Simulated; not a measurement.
Geometry optimisation: input, command and trajectory.

```yaml
crystal:
  lattice:
    - [5.4681069735, 0.0, 0.0]
    - [-2.7340534868, 4.7355195497, 0.0]
    - [0.0, 0.0, 5.3236546742]
  atoms:
    - { symbol: Ti, position: [0.26, 0.0, 0.25] }
    - { symbol: Ti, position: [0.26, 0.26, 0.75] }
    - { symbol: Ti, position: [0.0, 0.26, 0.25] }
    - { symbol: Ti, position: [0.74, 0.0, 0.75] }
    - { symbol: Ti, position: [0.74, 0.74, 0.25] }
    - { symbol: Ti, position: [0.0, 0.74, 0.75] }
    - { symbol: C, position: [0.0, 0.0, 0.0] }
    - { symbol: C, position: [0.0, 0.0, 0.5] }
basis:
  ecutwfc: 420
kpoints:
  mp_grid: { grid: [6, 6, 4] }
hamiltonian:
  xc: pbe
scf:
  occupations: { method: gaussian, width: 0.1 }
  lower_state_search: "off"
output:
  forces: true
  stress: true
  eigenvalues: true
relax:
  adjacent_minimum: "off"
  f_tol: 0.04
  max_steps: 70
  cell: { stress_tol: 0.4 }
```

```bash
dft run input.yaml --threads 1 --pin off --max-ram 2560MiB --backend cpu --events-out ev --progress --plain --runs-dir out
```

All numbers below come from DFT PBE, scalar-relativistic, plane waves, PAW.

Of 6 frames 6 are shown, positions in Å and forces in eV/Å; the SCF threshold varies from step to step. Steps run on the plane waves of an earlier cell, with a Pulay correction in the pressure. The basis is chosen afresh for the last frame, the zero of the energies, and at times for earlier ones too; energy and pressure step there, also at an unchanged geometry.

```xyz
8
Lattice="5.4681 0.0000 0.0000 -2.7341 4.7355 0.0000 0.0000 0.0000 5.3237" Properties=species:S:1:pos:R:3:forces:R:3 pbc="T T T" step=1 free_energy_over_end_meV_per_atom=635.00 pressure_GPa=17.49
Ti    1.4217    0.0000    1.3309    6.2685    0.0000    0.0000
Ti    0.7109    1.2312    3.9927    3.1343    5.4287    0.0000
Ti   -0.7109    1.2312    1.3309   -3.1343    5.4287    0.0000
Ti    4.0464    0.0000    3.9927   -6.2685    0.0000    0.0000
Ti    2.0232    3.5043    1.3309   -3.1343   -5.4287    0.0000
Ti   -2.0232    3.5043    3.9927    3.1343   -5.4287    0.0000
C     0.0000    0.0000    0.0000    0.0000    0.0000    0.0000
C     0.0000    0.0000    2.6618    0.0000    0.0000    0.0000
8
Lattice="5.2013 0.0000 0.0000 -2.6006 4.5044 0.0000 0.0000 0.0000 5.2616" Properties=species:S:1:pos:R:3:forces:R:3 pbc="T T T" step=2 free_energy_over_end_meV_per_atom=165.82 pressure_GPa=8.96
Ti    1.5248    0.0000    1.3154    3.1543    0.0000    0.0000
Ti    0.7624    1.3205    3.9462    1.5771    2.7317    0.0000
Ti   -0.7624    1.3205    1.3154   -1.5771    2.7317    0.0000
Ti    3.6764    0.0000    3.9462   -3.1543    0.0000    0.0000
Ti    1.8382    3.1839    1.3154   -1.5771   -2.7317    0.0000
Ti   -1.8382    3.1839    3.9462    1.5771   -2.7317    0.0000
C     0.0000    0.0000    0.0000    0.0000    0.0000    0.0000
C     0.0000    0.0000    2.6308    0.0000    0.0000    0.0000
8
Lattice="5.0355 0.0000 0.0000 -2.5177 4.3608 0.0000 0.0000 0.0000 5.1273" Properties=species:S:1:pos:R:3:forces:R:3 pbc="T T T" step=3 free_energy_over_end_meV_per_atom=22.16 pressure_GPa=8.11
Ti    1.6198    0.0000    1.2818    0.6442    0.0000    0.0000
Ti    0.8099    1.4028    3.8455    0.3221    0.5579    0.0000
Ti   -0.8099    1.4028    1.2818   -0.3221    0.5579    0.0000
Ti    3.4156    0.0000    3.8455   -0.6442    0.0000    0.0000
Ti    1.7078    2.9580    1.2818   -0.3221   -0.5579    0.0000
Ti   -1.7078    2.9580    3.8455    0.3221   -0.5579    0.0000
C     0.0000    0.0000    0.0000    0.0000    0.0000    0.0000
C     0.0000    0.0000    2.5637    0.0000    0.0000    0.0000
8
Lattice="5.1867 0.0000 0.0000 -2.5934 4.4918 0.0000 0.0000 0.0000 5.0543" Properties=species:S:1:pos:R:3:forces:R:3 pbc="T T T" step=4 free_energy_over_end_meV_per_atom=0.06 pressure_GPa=-0.75
Ti    1.6791    0.0000    1.2636   -0.1035    0.0000    0.0000
Ti    0.8396    1.4542    3.7908   -0.0518   -0.0897    0.0000
Ti   -0.8396    1.4542    1.2636    0.0518   -0.0897    0.0000
Ti    3.5076    0.0000    3.7908    0.1035    0.0000    0.0000
Ti    1.7538    3.0377    1.2636    0.0518    0.0897    0.0000
Ti   -1.7538    3.0377    3.7908   -0.0518    0.0897    0.0000
C     0.0000    0.0000    0.0000    0.0000    0.0000    0.0000
C     0.0000    0.0000    2.5272    0.0000    0.0000    0.0000
8
Lattice="5.1613 0.0000 0.0000 -2.5806 4.4698 0.0000 0.0000 0.0000 5.0901" Properties=species:S:1:pos:R:3:forces:R:3 pbc="T T T" step=5 free_energy_over_end_meV_per_atom=-1.02 pressure_GPa=-0.11
Ti    1.6688    0.0000    1.2725   -0.0276    0.0000    0.0000
Ti    0.8344    1.4452    3.8176   -0.0138   -0.0239    0.0000
Ti   -0.8344    1.4452    1.2725    0.0138   -0.0239    0.0000
Ti    3.4925    0.0000    3.8176    0.0276    0.0000    0.0000
Ti    1.7462    3.0246    1.2725    0.0138    0.0239    0.0000
Ti   -1.7462    3.0246    3.8176   -0.0138    0.0239    0.0000
C     0.0000    0.0000    0.0000    0.0000    0.0000    0.0000
C     0.0000    0.0000    2.5451    0.0000    0.0000    0.0000
8
Lattice="5.1613 0.0000 0.0000 -2.5806 4.4698 0.0000 0.0000 0.0000 5.0901" Properties=species:S:1:pos:R:3:forces:R:3 pbc="T T T" step=6 free_energy_over_end_meV_per_atom=0.00 pressure_GPa=-0.16
Ti    1.6688    0.0000    1.2725   -0.0269    0.0000    0.0000
Ti    0.8344    1.4452    3.8176   -0.0135   -0.0233    0.0000
Ti   -0.8344    1.4452    1.2725    0.0135   -0.0233    0.0000
Ti    3.4925    0.0000    3.8176    0.0269    0.0000    0.0000
Ti    1.7462    3.0246    1.2725    0.0135    0.0233    0.0000
Ti   -1.7462    3.0246    3.8176   -0.0135    0.0233    0.0000
C     0.0000    0.0000    0.0000    0.0000    0.0000    0.0000
C     0.0000    0.0000    2.5451    0.0000    0.0000    0.0000
```

The start puts this composition into another compound's structure type, which needn't suit it. At the end the space group is P6_3/mcm (tolerance 0.05 Å).

Time: 86 s on 1 thread of Intel(R) Xeon(R) Platinum 8259CL CPU @ 2.50GHz (Skylake/Cascade Lake) (shared host), peak memory 0.5 GiB.

The k mesh is coarse.